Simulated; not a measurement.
This log comes from an electronic-structure code, run on HfS2 (1T monolayer). The cell was relaxed with r2SCAN and then strained (in-plane biaxial +4.0 %), with the atoms relaxed again with r2SCAN; k points keep the names of the unstrained zone.

The cell given to it:
```cif
data_structure
_symmetry_space_group_name_H-M 'P 1'
_symmetry_Int_Tables_number 1
_cell_length_a 3.7949
_cell_length_b 3.7949
_cell_length_c 30.4303
_cell_angle_alpha 90.000
_cell_angle_beta 90.000
_cell_angle_gamma 120.000
_cell_volume 379.53
loop_
_atom_site_label
_atom_site_type_symbol
_atom_site_fract_x
_atom_site_fract_y
_atom_site_fract_z
_atom_site_occupancy
Hf1 Hf 0.00000 0.00000 0.29576 1
S1 S 0.33333 0.66667 0.34059 1
S2 S 0.66667 0.33333 0.25093 1
```
The sheet repeats along a and b alone.

The output, standing remarks left out:
```
scf.n_extra_bands = 4 over 19 filled bands (N_el = 38.0): the run solves 23 bands
Pseudopotential: Hf, paw, valence charge 26, recommended cutoff 420 eV (normal)
Pseudopotential: S, paw, valence charge 6, recommended cutoff 420 eV (normal)
Functional definition: HSE06
Crystal: 3 atoms, lattice volume = 379.529 Å³
Basis set: ecut = 420 eV, 7433 PW (Γ)
Symmetry: 12 space group operations
Space group: P-3m1 (ITA 164)
k-points: 7 of 36
Exchange kernel: α = 0.2500, screened, ω = 0.2079 Å⁻¹, Wigner–Seitz truncation, v(0) = 1046.6116 eV·Å³, q-mesh 6×6×1
hybrid outer 1: dexx = +1.679e-2 eV, tail = 1.17e-3 eV
hybrid outer 2: dexx = +2.042e-6 eV, tail = 7.45e-8 eV, Δε = 5.70e-3 eV, ΔF = 1.35e-2 eV/Å
hybrid outer 3: dexx = +1.573e-9 eV, tail = 2.81e-9 eV, Δε = 1.42e-4 eV, ΔF = 5.87e-5 eV/Å
hybrid SCF converged: 3 outer / 16 inner (+3 warm-up)
Free energy (F): -17531.778923 eV
Fermi energy:    -7.318811 eV
--- Forces (eV/Å), atoms counted from 1 ---
  atom   1  Hf      0.00000      0.00000      0.00000
  atom   2  S       0.00000      0.00000      0.00521
  atom   3  S       0.00000      0.00000    -0.00521
--- 2D stress c σ (N/m, compression-positive) ---
       -3.389602       0.000000       0.000000
        0.000000      -3.389602       0.000000
        0.000000       0.000000       0.000000
  P = ½ c Tr σ = -3.3896 N/m
--- Band table (eV; the first three rows and the last of 7) ---
  k-point 0: bands = […, -11.1047, -10.2543, -10.2543, -7.7563, -7.3188, -7.3188, -4.2108, -4.2108, -3.1796, -0.9227]
  k-point 1: bands = […, -10.8416, -10.5637, -10.0859, -8.6918, -7.8581, -7.4124, -4.2331, -3.4735, -2.6582, -1.3398]
  k-point 2: bands = […, -11.3385, -10.5066, -9.8215, -9.5002, -8.4565, -7.7788, -4.5373, -2.5994, -2.2913, -0.7023]
  k-point 6: bands = […, -11.1622, -10.7034, -10.7034, -8.9031, -8.8743, -8.8743, -3.6747, -2.5070, -2.5070, -0.3857]
```

The file bands.tsv (bands near the Fermi energy, numbered from 0, rounded):
```tsv
# k_distance	band_14	band_15	band_16	band_17	band_18	band_19	band_20	band_21	band_22
# fermi_ev = -7.318811
# [0, 0, 0] at k_distance = 0.000000
# [0.5, 0, 0] at k_distance = 0.955905
# [0.3333333333, 0.3333333333, 0] at k_distance = 1.507797
# [0, 0.5, 0] at k_distance = 2.059690
# levels_relative_to = fermi_ev
0.000	-2.935	-2.935	-0.438	0.000	0.000	3.108	3.108	4.139	6.396
0.956	-2.953	-2.455	-1.885	-1.256	-0.982	2.660	4.768	4.973	7.458
1.508	-3.385	-3.385	-1.584	-1.556	-1.556	3.644	4.812	4.812	6.933
2.060	-2.953	-2.455	-1.885	-1.256	-0.982	2.660	4.768	4.973	7.458
```
In order the rows are Γ, M, K, M.

Problem. What input produced it? Give the YAML.

Solution.
```yaml
crystal:
  # lattice and atoms as above
  periodic: [true, true, false]
kpoints:
  mp_grid: { grid: [6, 6, 1] }
  band_path:
    path:
      - [0.0, 0.0, 0.0]
      - [0.5, 0.0, 0.0]
      - [0.3333333333, 0.3333333333, 0.0]
      - [0.0, 0.5, 0.0]
    npoints: 1
hamiltonian:
  xc: hse06
scf:
  occupations: { method: fixed }
  n_extra_bands: 4
output:
  forces: true
  stress: true
  eigenvalues: true
```
A single point prints forces and stress when the output block asks for them. The exchange loop shows exact exchange. This is the file that was run, less any keys that only write grids; thresholds and some counts can't be read off the log exactly.

Command: `dft run input.yaml --threads 4 --pin off --max-ram 5529MiB --backend cpu --events-out ev --progress --plain --runs-dir out`.

Problem. What wall time did it need on 4 threads of Arm Neoverse V2, with other jobs on the host, load about 0.3 per core, and what peak of host memory did it reach?

Solution. About 100 s, with a peak of 4.8 GiB.

Spin-unpolarised throughout. Whether this structure exists isn't addressed.

Spin-orbit coupling is left out, which matters wherever the heavy atoms make up the band edges.
